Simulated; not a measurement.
## CsYZnTe3 under compression: one row to predict

The cell was found from a structure generator's guess, not taken from experiment.

Level of theory: DFT PBE, scalar-relativistic, plane waves, PAW. Plane waves to 420 eV, a 6×6×6 mesh through Γ for the 6-atom cell and 0.02 eV Gaussian smearing; no spin polarisation.

```
CELL_PARAMETERS angstrom
4.19397 2.42139 3.97355
-4.19397 2.42139 3.97355
0.00000 -4.84278 3.97355
ATOMIC_POSITIONS crystal
Cs 0.02537 0.02537 0.02537
Y 0.60700 0.60700 0.60700
Zn 0.34736 0.34736 0.34736
Te 0.09042 0.58992 0.58992
Te 0.58992 0.09042 0.58992
Te 0.58992 0.58992 0.09042
```

The cell was set to several volumes, with shape and atoms relaxed at each where symmetry leaves them free. Pressure is positive in compression, and energies count from the lowest row.

| row | V (Å³/atom) | P (GPa) | ΔE (meV/atom) | gap on mesh (eV) |
| --- | --- | --- | --- | --- |
| 1 | 35.510 | 3.70 | 49.7 | 0.05 |
| 2 | 36.721 | 2.53 | 26.3 | 0.15 |
| 3 | 37.931 | ? | ? | ? |
| 4 | 39.142 | 0.70 | 2.6 | 0.31 |
| 5 | 40.352 | 0.00 | 0.0 | 0.37 |
| 6 | 41.563 | -0.59 | 2.3 | 0.43 |
| 7 | 42.773 | -1.08 | 8.8 | 0.48 |
| 8 | 44.388 | -1.61 | 22.5 | 0.55 |

Question: Find B = −V·ΔP/ΔV from rows 4 and 6 and from rows 1 and 2, and from the two its slope B′ and its value B0 at zero pressure.

Answer: Rows 4 and 6 give −(39.142 + 41.563)/2 × (-0.59 − (0.70))/(41.563 − 39.142) = 21.5 GPa at a mean pressure of 0.05 GPa. Rows 1 and 2 give −(35.510 + 36.721)/2 × (2.53 − (3.70))/(36.721 − 35.510) = 34.9 GPa at a mean pressure of 3.12 GPa. So B′ = (34.9 − 21.5)/(3.12 − (0.05)) = 4.36 and B0 = 21.5 − 4.36 × (0.05) = 21.3 GPa. A third-order Birch–Murnaghan fit to all the energies gives B0 = 21.4 GPa and B′ = 4.7.

Question: Estimate the pressure and energy of row 3.

Answer: From row 5, V0 = 40.352 × (1 + (0.00)/21.3) = 40.352 Å³/atom. Murnaghan's form P = (B0/B′)·[(V0/V)^B′ − 1] gives (21.3/4.36) × [(40.352/37.931)^4.36 − 1] = 1.51 GPa; the computed pressure is 1.54 GPa, so the estimate is off by -0.03 GPa. The work of compression from row 4, with the mean of the two pressures, gives ΔE = 2.6 + (1.51 + 0.70)/2 × (39.142 − 37.931)/160.2 × 1000 = 11.0 meV/atom (1 eV/Å³ = 160.2 GPa); the computed value is 11.0 meV/atom. Its gap on the mesh is 0.24 eV.

These runs have no spin–orbit coupling, which can matter for Te. Kohn–Sham gaps at this level usually fall short of measured ones. The missing spin–orbit coupling can work the other way here. Small gaps are read on the mesh alone, and bands can cross between its points. All volumes keep the k mesh of the relaxed cell. With its atoms moved at random it went lower on a coarse mesh, which no converged run confirmed.

Timing: 9 of the runs behind this (inputs of 6 atoms; 1 unconverged or failed) lasted 2.5 to 4.7 min of wall time each (median 3.4 min), on one thread of Intel Xeon at 2.7 GHz. Of these: PBE cell relaxation, 3.2 min; PBE fixed-volume relaxation (7 runs), 2.8 to 4.7 min each. Launch command: `dft run input.yaml --threads 1 --pin off --max-ram 2560MiB --backend cpu --events-out ev --progress --plain --runs-dir out`. This isn't a like-for-like benchmark. The hosts were shared with other jobs. The program was a development build.
